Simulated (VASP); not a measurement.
Runs of VASP 6.6.1 on GeH. The cell holds a slab with vacuum, 4 atoms: a = 4.067 Å, b = 4.067 Å, c = 21.820 Å, α = 90.00°, β = 90.00°, γ = 120.00°. The cell was built by a generator and needn't be a form met in nature.

```csv
task,level,potentials or basis,spin,cell,k mesh,cutoff (eV),grid for exact exchange (PRECFOCK),dipole correction,screening parameter,gap on the mesh (eV),relaxed volume (Å³/atom),largest force (eV/Å)
relaxation of cell and atoms,PBE,"VASP PAW PBE potentials, release 64 (Ge_d, H)",off,relaxed,9 × 9 × 1,600,-,-,-,1.03,-,-
relaxation of cell and atoms,PBE+D3(BJ),"VASP PAW PBE potentials, release 64 (Ge_d, H)",off,relaxed,9 × 9 × 1,600,-,-,-,1.12,77.15,0.01
relaxation of cell and atoms,LDA,"VASP PAW LDA potentials, release 64 (Ge_d, H)",off,relaxed,9 × 9 × 1,600,-,-,-,(a),(b),-
band structure,HSE06,"VASP PAW PBE potentials, release 64 (Ge_d, H)","SOC, no magnetisation","P-3m1, 77.15 Å³/atom",6 × 6 × 1,520,Fast,yes,0.2 1/A,-,-,0.18
```

Alike in all rows: smearing gaussian 0.03 eV.

**Question.** Estimate the missing entries.

**Answer.** (a) 1.26; (b) 74.42.

Caveats: the relaxation stopped at its first step, so nothing moved (some runs); the PAW data sets were made with another functional, which shifts forces and pressure a little (some runs).

A k mesh can miss the band edges, and rows without SOC leave out spin-orbit coupling on Ge.

Wall times with 4 atoms in the input: PBE cell relaxation, 97 s on one MPI rank; LDA cell relaxation, 1.9 min on one MPI rank; PBE+D3(BJ) cell relaxation, 1.9 min on 4 MPI ranks; HSE06 band structure with spin-orbit coupling, 36 min on 4 MPI ranks. They ran on Intel Xeon 6975P-C (Granite Rapids) or Intel Xeon Platinum 8488C (Sapphire Rapids). Each time covers all that its run computed. The hosts were shared with other jobs.
